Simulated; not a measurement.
Computed with an electronic-structure code, DFT PBE, scalar-relativistic, plane waves, PAW. Settings of the last relaxation (8-atom cell): 420 eV, 8×8×8 k points, Gaussian smearing of 0.10 eV, no spin polarisation.

Formation energies are uncorrected and refer to the elements' standard structures at the same level (O₂ as a molecule). The references include grey tin.

Question: Find a candidate tetragonal metal made of O, Sn and Zn, with a formation energy near −0.35 eV/atom and about 17 Å³ per atom, in a cell of 8 atoms.

Answer: Zn2SnO, space group P4/nmm (No. 129). Zn on a site of symmetry -4m2 has 4 Zn at 2.57 Å and 2 Sn at 2.87 Å; around Zn on a site of symmetry 4mm lie 1 O at 2.05 Å and 4 Zn at 2.57 Å; Sn is surrounded by 4 O at 2.46 Å, 2 Zn at 2.87 Å and 4 Zn at 3.25 Å; O is surrounded by 1 Zn at 2.05 Å and 4 Sn at 2.46 Å.

```yaml
crystal:
  lattice:
    - [4.91025, 0.00000, 0.00000]
    - [0.00000, 4.91025, 0.00000]
    - [0.00000, 0.00000, 5.74029]
  atoms:
    - { symbol: Zn, position: [0.50000, 0.50000, 0.00000] }
    - { symbol: Zn, position: [0.00000, 0.00000, 0.00000] }
    - { symbol: Zn, position: [0.00000, 0.50000, 0.12957] }
    - { symbol: Zn, position: [0.50000, 0.00000, 0.87043] }
    - { symbol: Sn, position: [0.50000, 0.50000, 0.50000] }
    - { symbol: Sn, position: [0.00000, 0.00000, 0.50000] }
    - { symbol: O, position: [0.00000, 0.50000, 0.48588] }
    - { symbol: O, position: [0.50000, 0.00000, 0.51412] }
```

The volume per atom is 17.30 Å³ and the density is 6.37 g/cm³. The formation energy is −0.35 eV/atom and the gap on the 8×8×8 mesh of the 8-atom cell is 0 eV (a metal).

It was reached by relaxing an invented guess, and it needn't be the stable form of this composition. Other answers may fit too; this one was computed.

Symmetry constrained the relaxation, so the result can be a saddle point. Another cell of Zn2SnO relaxed alike, in Cmmm, lies 25 meV/atom lower, so this cell isn't the stable form at this level.

Wall time of the runs, where recorded: PBE single point (8 atoms), 28 s; PBE cell relaxation (4 runs, 4 to 8 atoms), 2.8 to 11 min each. They ran on one thread of Intel Xeon at 2.5 GHz (Skylake/Cascade Lake). Launch command: `dft run input.yaml --threads 1 --pin off --max-ram 2560MiB --backend cpu --events-out ev --progress --plain --runs-dir out`. The times give a sense of scale, and aren't a controlled comparison. The hosts were shared with other jobs. The program was a development build.
